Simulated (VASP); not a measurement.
Crystal: CrTe2.

```
Cr Te
1.0
     3.81000    0.00000    0.00000
    -1.90500    3.29956    0.00000
     0.00000    0.00000    6.13000
Cr Te
1 2
Direct
  0.00000 0.00000 0.00000
  0.33333 0.66667 0.25300
  0.66667 0.33333 0.74700
```

The cell was built by a generator and isn't the measured one.

| Property | Result |
| --- | --- |
| Program | VASP 6.6.1 |
| Task | relaxation of cell and atoms |
| Functional | PBE |
| Potentials or basis | VASP PAW PBE potentials, release 64 (Cr_pv, Te) |
| Cutoff | 600 eV |
| k mesh | 12 × 12 × 8 |
| Occupations | fermi-dirac, width 0.05 eV |
| Spin | collinear spin, ferromagnetic start |
| Starting moments | [3.0, 0.0, 0.0] μB |
| Hubbard terms | Cr d U = 2 eV |

At the start: pressure 2.9 GPa; volume 25.69 Å³/atom.

Task: How do energy, volume and symmetry change on relaxing?

Result: Over 7 steps the energy falls by 12.1 meV/atom and the volume is 27.21 Å³/atom (+5.9 %); space group P-3m1 (No. 164, to 0.05 Å); moment 2.72 μB per cell.

The path:
```tsv
step	energy change (eV)	largest force (eV/Å)	pressure (GPa)	volume (Å³)
1	0.0000	0.2343	2.92	77.06
2	-0.0251	0.2582	-1.14	82.40
3	-0.0327	0.1093	0.08	80.59
4	-0.0327	0.1153	0.02	80.66
5	-0.0339	0.0953	0.00	80.85
6	-0.0360	0.0363	-0.05	81.43
7	-0.0362	0.0182	-0.04	81.62
```

Final structure:
```cif
data_structure
_symmetry_space_group_name_H-M 'P 1'
_symmetry_Int_Tables_number 1
_cell_length_a 3.9026
_cell_length_b 3.9026
_cell_length_c 6.1878
_cell_angle_alpha 90.000
_cell_angle_beta 90.000
_cell_angle_gamma 120.000
_cell_volume 81.62
loop_
_atom_site_label
_atom_site_type_symbol
_atom_site_fract_x
_atom_site_fract_y
_atom_site_fract_z
_atom_site_occupancy
Cr1 Cr 0.00000 0.00000 0.00000 1
Te1 Te 0.33333 0.66667 0.25036 1
Te2 Te 0.66667 0.33333 0.74964 1
```

Caveat: this functional lacks dispersion, which binds the layers, so the pressure and a relaxed spacing across them are unreliable; a cell with one magnetic atom can't hold antiferromagnetic order, which such compounds often take; the U is typed as a test and isn't derived for this compound.

The PBE+U cell relaxation behind this (3 atoms in its input) took 33 min of wall time on one MPI rank of Intel Xeon Platinum 8488C (Sapphire Rapids). The command was `mpirun -np 1 vasp_std > vasp.out`. The host was shared, so the time is rough.
